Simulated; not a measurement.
The cell is Zn2SeS, ordered on the zincblende lattice (P-4m2) with 4 atoms a cell; cell and atoms were relaxed with r2SCAN. It is tetragonal, P-4m2 (No. 115); a = 3.909 Å, c = 5.523 Å in the conventional setting, 21.10 Å³ an atom. Around S lie 4 Zn at 2.35 Å; around Zn lie 2 S at 2.35 Å and 2 Se at 2.43 Å; around Se lie 4 Zn at 2.43 Å.

```
S Zn Se
1.0
     3.90907    0.00000    0.00000
     0.00000    3.90907    0.00000
     0.00000    0.00000    5.52266
S Zn Se
1 2 1
Direct
  0.00000 0.00000 0.00000
  0.00000 0.50000 0.76291
  0.50000 0.00000 0.23709
  0.50000 0.50000 0.50000
```

The questions ask for values computed with an electronic-structure code on this geometry. All values are calculated for a non-magnetic cell, which may be hypothetical.

(1) Is there a gap with r2SCAN, and of what kind?

(2) Estimate the gap with PBE on 6×6×6.

(3) How does the gap change from r2SCAN to PBE+SOC (6×6×6)?

(4) What does HSE06 give for the gap (4×4×4 mesh)?

(5) What does PBE0 give for the gap (4×4×4 mesh)?

(6) What does G0W0@PBE with 251 empty bands, a screening cutoff of 120 eV and a 4×4×4 mesh give?

Answers

(1) r2SCAN gives a direct gap of 2.17 eV at Γ.

(2) PBE gives a direct gap of 1.62 eV at Γ. The gap differs by -0.55 eV from r2SCAN's.

(3) With PBE+SOC the gap is 1.53 eV and direct, at Γ. Spin-orbit coupling itself accounts for -0.09 eV. The gap differs by -0.64 eV from r2SCAN's.

(4) With HSE06 the gap is 2.77 eV and direct, at Γ. The gap differs by +0.60 eV from r2SCAN's.

(5) PBE0 gives a direct gap of 3.43 eV at Γ. The gap differs by +1.26 eV from r2SCAN's.

(6) 2.74 eV (PBE's gap over the path plus the quasiparticle shift read on the mesh). The quasiparticle gap on this mesh is 2.73 eV (direct at Γ), against 1.61 eV from PBE: +1.12 eV. Renormalisation factors Z lie between 0.75 and 0.80. No extrapolation in bands, cutoff or mesh was made for G0W0.

Only the levels marked +SOC include spin-orbit coupling.

The meshes of the hybrids are coarse, so their gaps aren't converged to the digits shown.

With a shallow d shell on the cation, G0W0 converges slowly in bands and cutoff, so these values are in doubt.

Time and hardware: 8 timed runs behind this (inputs of 4 atoms) needed 12 s to 4.2 min of wall time each (median 41 s), on 2 threads of Arm Neoverse V1. For example: PBE band structure, 12 s; r2SCAN single point, 17 s; PBE relaxation, 23 s; r2SCAN relaxation, 34 s; PBE0 single point, 91 s; HSE06 single point, 91 s. Launch command: `dft run input.yaml --threads 2 --pin off --max-ram 2211MiB --backend cpu --events-out ev --progress --plain --runs-dir out`. Each time covers all that its run computed. The hosts were shared with other jobs. The program was a development build.
